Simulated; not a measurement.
Method: DFT PBE, scalar-relativistic, plane waves, PAW. All cells share a 420 eV cutoff and Γ-centred k meshes spaced at most about 0.3 Å⁻¹ (2π included). No spin polarisation in the final relaxations.

All energies are static (0 K, no zero-point motion). All come from trial cells, and lower structures may exist.

Problem. Order these relaxed structures of Be2Zn3O5 by energy, lowest first, with the energy over the lowest of them.
A.

```
Be Zn O
1.0
    -1.48916    1.48916   11.18636
     1.48916   -1.48916   11.18636
     1.48916    1.48916  -11.18636
Be Zn O
2 3 5
Direct
  0.40379 0.40379 0.00000
  0.59621 0.59621 0.00000
  0.19238 0.19238 0.00000
  0.80762 0.80762 0.00000
  0.00000 0.00000 0.00000
  0.75000 0.25000 0.50000
  0.36558 0.86558 0.50000
  0.94200 0.44200 0.50000
  0.55800 0.05800 0.50000
  0.13442 0.63442 0.50000
```

B.

```
Be Zn O
1.0
     1.42696    0.82385   12.05797
    -1.42696    0.82385   12.05797
     0.00000   -1.64771   12.05797
Be Zn O
2 3 5
Direct
  0.10158 0.10158 0.10158
  0.89842 0.89842 0.89842
  0.29686 0.29686 0.29686
  0.70314 0.70314 0.70314
  0.50000 0.50000 0.50000
  0.00000 0.00000 0.00000
  0.40721 0.40721 0.40721
  0.79597 0.79597 0.79597
  0.20403 0.20403 0.20403
  0.59279 0.59279 0.59279
```

Solution. A (0 meV/atom), B (319 meV/atom). Forms: A Be and Zn ordered on zinc blende sites, I-4m2; B Be and Zn ordered on rock salt sites, R-3m. Counting O atoms around Be and Zn (those within 1.25 times the shortest such distance or 1.15 times the sum of covalent radii, 1.27 where that leaves under three; the shortest distance is added where it exceeds 1.18 times the sum of covalent radii): A has Be 4, Zn 4; B has Be 6 from 1.9 Å, Zn 6.

Cells relaxed within their symmetry can be saddle points. The I-4m2 cell of Be2Zn3O5 came from shaking the R-3m one. Some candidate types were left out of the draw beforehand, so a known form may be missing.

Of two of the runs behind this (PBE cell relaxation; inputs of 10 atoms), the shorter took 29 s of wall time and the longer 88 s, on 4 threads of Intel Xeon at 2.7 GHz. Launch command: `dft run input.yaml --threads 4 --pin off --max-ram 8192MiB --backend cpu --events-out ev --progress --plain --runs-dir out`. The hosts were shared, and the program was a development build.
